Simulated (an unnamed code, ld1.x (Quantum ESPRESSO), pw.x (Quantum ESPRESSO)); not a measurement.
Equation-of-state test of one PAW potential (Rb (Z = 37))

ld1.x (Quantum ESPRESSO) 7.5 input, shortened:

```
&input
   title='Rb', zed=37., rel=1, dft='PW', iswitch=3,
   config='[Kr] 4d1 5s0 5p0'
 /
 &inputp
   pseudotype=3, lpaw=.true., tm=.true., lloc=-1, rcloc=2.55,
   nlcc=.true., new_core_ps=.true., rcore=2.05,
   which_augfun='GAUSS', rmatch_augfun=2.65
 /
6
5S  1  0   0.00   0.00  3.40  4.65  0.0
5S  1  0   0.00   0.55  3.40  4.65  0.0
4P  2  1   6.00   0.00  2.55  2.80  0.0
5P  3  1   0.00   0.00  2.55  2.80  0.0
4D  3  2   1.00   0.00  3.70  4.20  0.0
4D  3  2   0.00   0.35  3.70  4.20  0.0
 &test
   configts(1)='4p6 4d1 5s0 5p0'
 /
```

Atomic tests: cutoffs needed: 10 Ry and 15 Ry (the cutoffs (Ry, on a coarse ladder) from which the occupation-weighted sum of valence levels, in a spherical-Bessel basis at the reference potential, stays within 10 and 1 mRy of its value at 400 Ry); ghost test: ghost state, extra bound levels that the all-electron valence spectrum of the same l lacks: s at -13.6 eV; a true bound ghost makes a file unfit for plane-wave use (spherical-Bessel basis up to 400 Ry, 20 bohr box); configuration tests: test run stopped at test 6 of 8 (negative rho), 3 before it not solved.

Crystal test: bcc Rb in pw.x 7.5, no spin, 9³ k-points, Fermi–Dirac smearing 0.01 Ry, cutoffs 40/320 Ry. The lattice is a test structure that the element need not adopt, and mesh and smearing are coarse.

pw.x input:

```
&control
  calculation='scf', prefix='x', pseudo_dir='./', outdir='./tmp', tstress=.true., disk_io='low'
/
&system
  ibrav=0, nat=1, ntyp=1, ecutwfc=40, ecutrho=320, nbnd=11,
  occupations='smearing', smearing='fd', degauss=0.01
/
&electrons
  conv_thr=1e-09, mixing_beta=0.4, electron_maxstep=70
/
ATOMIC_SPECIES
Rb 1.0 Rb.UPF
CELL_PARAMETERS angstrom
  -2.69053614 2.69053614 2.69053614
  2.69053614 -2.69053614 2.69053614
  2.69053614 2.69053614 -2.69053614
ATOMIC_POSITIONS crystal
Rb 0.0000 0.0000 0.0000
K_POINTS automatic
9 9 9 0 0 0
```

```bash
pw.x < Rb.scf.in > Rb.scf.out
```

**Question.** How does the run end?

**Answer.** Failed: no self-consistency to 1e-9 Ry within 70 iterations. The largest radius (4.65 bohr) exceeds half the bond length (4.40 bohr), so the spheres overlap, which is one possible source of error among others. Note: ghost state, extra bound levels that the all-electron valence spectrum of the same l lacks: s at -13.6 eV. A true bound ghost makes a file unfit for plane-wave use. Atomic configuration tests: test run stopped at test 6 of 8 (negative rho), 3 before it not solved. The log shows:

```
     kinetic-energy cutoff     =      40.0000  Ry
     charge density cutoff     =     320.0000  Ry
     scf convergence threshold =      1.0E-09
     Exchange-correlation= SLA  PW   NOGX NOGC
     number of k points=    35  Fermi-Dirac smearing, width (Ry)=  0.0100
     iteration #  1     ecut=    40.00 Ry     beta= 0.40
     negative rho (up, down):  7.246E+00 0.000E+00
     total energy              =     -71.06392359 Ry
     estimated scf accuracy    <     319.58321416 Ry
     iteration #  2     ecut=    40.00 Ry     beta= 0.40
     negative rho (up, down):  3.305E+00 0.000E+00
     total energy              =    -241.62314218 Ry
     estimated scf accuracy    <     150.98686404 Ry
     iteration #  3     ecut=    40.00 Ry     beta= 0.40
     negative rho (up, down):  2.934E-01 0.000E+00
     total energy              =    -188.98221900 Ry
     estimated scf accuracy    <      80.98113005 Ry
     iteration #  4     ecut=    40.00 Ry     beta= 0.40
     negative rho (up, down):  2.965E+00 0.000E+00
     total energy              =    -440.50945732 Ry
     estimated scf accuracy    <     758.68993171 Ry
     [... 62 iterations left out ...]
     iteration # 67     ecut=    40.00 Ry     beta= 0.40
     negative rho (up, down):  1.498E+01 0.000E+00
     total energy              =    -344.27434594 Ry
     estimated scf accuracy    <       0.00000003 Ry
     iteration # 68     ecut=    40.00 Ry     beta= 0.40
     negative rho (up, down):  1.498E+01 0.000E+00
     total energy              =    -344.27434611 Ry
     estimated scf accuracy    <       0.00000005 Ry
     iteration # 69     ecut=    40.00 Ry     beta= 0.40
     negative rho (up, down):  1.498E+01 0.000E+00
     total energy              =    -344.27434607 Ry
     estimated scf accuracy    <       0.00000004 Ry
     iteration # 70     ecut=    40.00 Ry     beta= 0.40
     negative rho (up, down):  1.498E+01 0.000E+00
     total energy              =    -344.27434607 Ry
     estimated scf accuracy    <          1.5E-09 Ry
     convergence NOT achieved after  70 iterations: stopping
```
